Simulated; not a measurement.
Method: DFT PBE, scalar-relativistic, plane waves, PAW. Settings: cutoff 420 eV, Γ-centred meshes spaced at most about 0.3 Å⁻¹, and about 0.25 Å⁻¹ or finer for metals (2π included), Gaussian smearing. No spin polarisation in the final relaxations.

Temperature and zero-point effects are left out.

Two relaxed structures of TaSb4Au:

A.

```xyz
6
Lattice="5.2364 0.0000 0.0000 0.0000 5.2364 0.0000 0.0000 0.0000 8.2719" Properties=species:S:1:pos:R:3 pbc="T T T"
Ta    0.0000    0.0000    0.0000
Sb    0.0000    0.0000    5.5288
Sb    0.0000    0.0000    2.7431
Sb    2.6182    0.0000    0.0000
Sb    0.0000    2.6182    0.0000
Au    2.6182    2.6182    4.1359
```

B.

```xyz
6
Lattice="0.0000 4.2439 4.2439 4.2439 0.0000 4.2439 4.2439 4.2439 0.0000" Properties=species:S:1:pos:R:3 pbc="T T T"
Ta    6.3659    6.3659    6.3659
Sb    5.3027    3.1851    5.3027
Sb    3.1851    3.1851    3.1851
Sb    3.1851    5.3027    5.3027
Sb    5.3027    5.3027    3.1851
Au    0.0000    0.0000    0.0000
```

Task: Which would you expect to be lower, and how large is the difference?

Result: A is lower, by 111 meV/atom. A has space group P4/mmm (No. 123), 37.8 Å³/atom and no gap on its mesh; B has space group F-43m (No. 216), 25.5 Å³/atom and no gap. Counting Sb atoms around Au and Ta (those within 1.25 times the shortest such distance or 1.15 times the sum of covalent radii; a plus sign parts nearer from farther groups; the shortest distance is added where it is long for a bond), A has Ta 6, Au 8+8 from 4.0 Å and B has Ta 12, Au 12 from 3.5 Å. A holds Sb–Sb pairs (shortest 2.79 Å); B holds Sb–Sb bonds in all directions (shortest 2.99 Å). The lower one is the more open, so pressure narrows the difference. Even the lower one lies +0.81 eV/atom against the reference forms of the elements (uncorrected), so neither is stable at this level. Both come from invented guesses. A third cell relaxed alike, in I422, lies 0.77 eV/atom below the lower of the two.

These runs have no spin–orbit coupling, which can matter for Au, Sb and Ta. Cells relaxed within their symmetry can be saddle points.

Time and hardware: 3 of the runs behind this (PBE cell relaxation; inputs of 6 atoms) took 89 s to 4.9 min of wall time each, on one thread of Arm Neoverse V2. Launch command: `dft run input.yaml --threads 1 --pin off --max-ram 2560MiB --backend cpu --events-out ev --progress --plain --runs-dir out`. The hosts were shared with other jobs. The program was a development build.
